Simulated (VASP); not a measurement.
A run of VASP 6.6.1 is set up as follows.

Contents of POSCAR:

```
TlI
1.0
    0.0000000000      4.1724088865      4.1724088865
    4.1724088865      0.0000000000      4.1724088865
    4.1724088865      4.1724088865      0.0000000000
Tl I
1 1
Direct
    0.0000000000      0.0000000000      0.0000000000
    0.2500000000      0.2500000000      0.2500000000
```

INCAR.step1

```
ALGO = Normal ; EDIFF = 1E-4
ENCUT = 520 ; GGA = PE
ISMEAR = 0 ; LASPH = T
LCHARG = F ; LREAL = F
LWAVE = T ; NBANDS = 17
NELM = 100 ; PREC = Accurate
SIGMA = 0.01
```

File INCAR.step2:

```
ALGO = Normal ; EDIFF = 1E-6
ENCUT = 520 ; ISIF = 2
ISMEAR = 0 ; ISTART = 1
LASPH = T ; LCHARG = T
LELF = T ; LMIXTAU = T
LREAL = F ; LVHAR = T
LWAVE = F ; METAGGA = R2SCAN
NBANDS = 17 ; NELM = 100
PREC = Accurate ; SIGMA = 0.01
```

File KPOINTS:

```
k-points
0
Gamma
  6 6 6
```

Potentials or basis: VASP PAW PBE potentials, release 64 (Tl_d, I).

Launch:

```console
$ cat potpaw_PBE.64/Tl_d/POTCAR potpaw_PBE.64/I/POTCAR > POTCAR
$ cp INCAR.step1 INCAR
$ mpirun -np 1 vasp_std > vasp.out
$ cp INCAR.step2 INCAR
$ mpirun -np 1 vasp_std > vasp.out
```

What does it give for the band gap on the k mesh?

3.24 eV, indirect (least direct gap 3.33 eV).

Estimate the pressure.

-1.1 GPa.

Caveat: the PAW data sets were made with another functional, which shifts forces and pressure a little; spin-orbit coupling is left out, which as a rule narrows the gap of such compounds by several tenths of an eV. A k mesh can miss the band edges.

Run time: the r2SCAN single point behind this (2 atoms in its input) took 97 s of wall time on one MPI rank of Intel Xeon 6975P-C (Granite Rapids). The host was shared with other jobs, which can slow a run.
